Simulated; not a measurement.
**5 guesses for SnS3 and where they end**

Method: DFT PBE, scalar-relativistic, plane waves, PAW. Settings: cutoff 420 eV, Γ-centred meshes spaced at most about 0.3 Å⁻¹, and about 0.25 Å⁻¹ or finer for metals (2π included), Gaussian smearing. No spin polarisation in the final relaxations.

Each guess was relaxed in cell and atoms at zero pressure, within the symmetry of its start. Temperature and zero-point effects are left out. Coordination counts S atoms around Sn (those within 1.25 times the shortest such distance or 1.15 times the sum of covalent radii, 1.27 where that leaves under three; a plus sign parts nearer from farther groups; the shortest distance is added where it exceeds 1.18 times the sum of covalent radii).

| guess | made from | start group | V start (Å³/atom) | end group | V end (Å³/atom) | coordination at the end | gap on mesh (eV) | E over the lowest end (meV/atom) |
| --- | --- | --- | --- | --- | --- | --- | --- | --- |
| 1 | Ga3Hg type | I4/mmm | 25.0 | I4/mmm | 21.9 | Sn 4 | 0 | 0 |
| 2 | InPt3 type | Pm-3m | 21.2 | Pm-3m | 19.6 | Sn 12 from 3.0 Å | 0 | 383 |
| 3 | random cell | Fm-3m | 25.6 | ? | ? | ? | ? | ? |
| 4 | SnPd3 type | P4/mmm | 21.0 | P4/mmm | 19.1 | Sn 8+4 from 2.9 Å | 0 | 240 |
| 5 | HgPb3 type | P4/mmm | 24.3 | P4/mmm | 18.8 | Sn 8+2 from 2.9 Å | 0 | 288 |

Guess 3 as it starts:

```
Sn S
1.0
     0.00000    3.71363    3.71363
     3.71363    0.00000    3.71363
     3.71363    3.71363    0.00000
Sn S
1 3
Direct
  0.50000 0.50000 0.50000
  0.00000 0.00000 0.00000
  0.25000 0.25000 0.25000
  0.75000 0.75000 0.75000
```

Question: Fill in the missing row: what does this guess relax into, and where does it rank?

Answer: It ends in the BiF3 (D0_3) type, space group Fm-3m (No. 225), with a = 6.673 Å, 18.6 Å³/atom and no gap. It lies 242 meV/atom over the lowest end, within the noise of guess 4 and below guess 5. Counting S atoms around Sn, this end has Sn 8+6 from 2.9 Å and the lowest (guess 1) has Sn 4.

```
Sn S
1.0
     0.00000    3.33638    3.33638
     3.33638    0.00000    3.33638
     3.33638    3.33638    0.00000
Sn S
1 3
Direct
  0.50000 0.50000 0.50000
  0.00000 0.00000 0.00000
  0.25000 0.25000 0.25000
  0.75000 0.75000 0.75000
```

Energies over the elements count from the elements' standard structures at the same level, with no fitted energy shifts. The references include grey tin.

Question: Is the lowest end bound against the elements?

Answer: No: its formation energy is +0.26 eV/atom. The separate elements lie lower, so it is unstable against them.

For metals, differences of a few meV/atom aren't resolved. No dispersion correction is applied, so the spacing and binding between layers, chains or molecules are poorly described (I4/mmm), and this can change margins and order among such cells. The reference form of S is held partly by dispersion forces, which this level lacks. Cells relaxed within their symmetry can be saddle points. A lower structure may well exist outside this small set. Some candidate types were left out of the draw beforehand, so a known form may be missing.

Cost: 5 of the runs behind this (PBE cell relaxation; inputs of 4 atoms) needed 34 s to 6.3 min of wall time each (median 2.1 min), on one thread of Intel Xeon at 2.5 GHz (Skylake/Cascade Lake). Launch command: `dft run input.yaml --threads 1 --pin off --max-ram 2560MiB --backend cpu --events-out ev --progress --plain --runs-dir out`. The hosts were shared, and the program was a development build.
